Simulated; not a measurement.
**Computed properties of B4Sb3N (ordering on zincblende)**

All numbers come from an electronic-structure code. These are computed values for a non-magnetic cell that may be hypothetical; none is a measurement.

Structure: an ordered 8-atom cell of B4Sb3N on the zincblende lattice (Pmm2), at its r2SCAN minimum. The symmetry is Pmm2 (No. 25, orthorhombic); conventional cell a = 3.525 Å, b = 7.029 Å, c = 4.803 Å, 14.87 Å³ an atom. N is surrounded by 4 B at 1.56–2.00 Å; B is surrounded by 2 N at 2.00 Å and 2 Sb at 2.25 Å; Sb is surrounded by 4 B at 2.18–2.26 Å and 1 Sb at 3.18 Å; B is surrounded by 1 N at 1.56 Å and 3 Sb at 2.26–2.45 Å; Sb is surrounded by 4 B at 2.22–2.45 Å; B is surrounded by 4 Sb at 2.18–2.22 Å.

```yaml
crystal:
  lattice:
    - [3.52460, 0.00000, 0.00000]
    - [0.00000, 7.02870, 0.00000]
    - [0.00000, 0.00000, 4.80309]
  atoms:
    - { symbol: N, position: [0.00000, 0.00000, 0.03116] }
    - { symbol: B, position: [0.50000, 0.00000, 0.83422] }
    - { symbol: Sb, position: [0.50000, 0.77409, 0.50094] }
    - { symbol: B, position: [0.00000, 0.81553, 0.21204] }
    - { symbol: Sb, position: [0.00000, 0.50000, 0.99523] }
    - { symbol: B, position: [0.50000, 0.50000, 0.71344] }
    - { symbol: Sb, position: [0.50000, 0.22591, 0.50094] }
    - { symbol: B, position: [0.00000, 0.18447, 0.21204] }
```

Relaxed lattice by functional, symmetry kept:
```
functional  k mesh  a (Å)  b (Å)  c (Å)  volume (Å³/atom)
       PBE   8×4×6  3.531  7.062  4.817             15.02
    r2SCAN   6×4×6  3.525  7.029  4.803             14.87
```

Band edges at fixed r2SCAN geometry:
```json
{"level": "PBE", "k mesh": "8×4×6", "gap (eV)": "none (overlap 0.10)", "kind": "–", "edges": "–", "least direct gap (eV)": "–", "rough cost": "27 core-seconds"}
{"level": "PBE+SOC", "k mesh": "8×4×6", "gap (eV)": "none (overlap 0.06)", "kind": "–", "edges": "–", "least direct gap (eV)": "–", "rough cost": "120 core-seconds"}
{"level": "r2SCAN", "k mesh": "8×4×6", "gap (eV)": "none (overlap 0.14)", "kind": "–", "edges": "–", "least direct gap (eV)": "–", "rough cost": "30 core-seconds"}
{"level": "HSE06", "k mesh": "4×2×4", "gap (eV)": "0.27", "kind": "indirect", "edges": "Y → Y–T (0.33)", "least direct gap (eV)": "0.39", "rough cost": "2.9 core-minutes"}
```
All runs use a smearing of 0.02 eV.
Wave cutoffs: 420 eV, 500 eV (r2SCAN).
Points off the special ones are mesh points or PBE's searched band edges, reused at the other levels.
Costs come from shared machines and give only the order; PBE's includes the band path. The runs had 4 threads of Intel(R) Xeon(R) 6975P-C (Granite Rapids) (shared host).

HSE06 gives an indirect gap of 0.27 eV, from Y to Y–T (0.33 of the way from Y); the least direct gap is 0.39 eV at Y. PBE+SOC gives no gap: the lowest nominally empty band dips 0.06 eV below the top of the last filled one (its bottom at Y–T (0.40 of the way from Y), the top at Y), so the cell is a metal or semimetal at this level.

The levels disagree on the kind of gap: indirect with HSE06; no gap with PBE, PBE+SOC, r2SCAN.

Only the levels marked +SOC include spin-orbit coupling.

The meshes of the hybrids are coarse, so their gaps aren't converged to the digits shown.
